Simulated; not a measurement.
Input and command of a plane-wave DFT calculation:

```yaml
crystal:
  lattice:
    - [4.7608523849, 0.0, 0.0]
    - [0.0, 4.7608523849, 0.0]
    - [0.0, 0.0, 4.7608523849]
  atoms:
    - { symbol: Cr, position: [0.0, 0.0, 0.0], spin: 3.0 }
    - { symbol: Te, position: [0.0, 0.5, 0.5] }
    - { symbol: Te, position: [0.5, 0.0, 0.5] }
    - { symbol: Te, position: [0.5, 0.5, 0.0] }
basis:
  ecutwfc: 420
kpoints:
  mp_grid: { grid: [4, 4, 4] }
hamiltonian:
  xc: pbe
scf:
  occupations: { method: gaussian, width: 0.1 }
  lower_state_search: "off"
output:
  forces: true
  stress: true
  eigenvalues: true
  populations: true
magnetization:
  spin_polarized: true
```

```bash
dft run input.yaml --threads 1 --pin off --max-ram 2560MiB --backend cpu --events-out ev --progress --plain --runs-dir out
```

Processor: Intel(R) Xeon(R) 6975P-C (Granite Rapids), 1 thread, on a host shared with other jobs.

Q: Estimate time, memory and problem size.

A: About 3.3 s on 1 thread of Intel(R) Xeon(R) 6975P-C (Granite Rapids), on a shared host, peak memory 0.44 GiB. It solves 39 bands at 10 k points (the mesh reduced by the symmetry that the task leaves, which can be less than the crystal's) with about 2103 plane waves, in 11 SCF iterations.
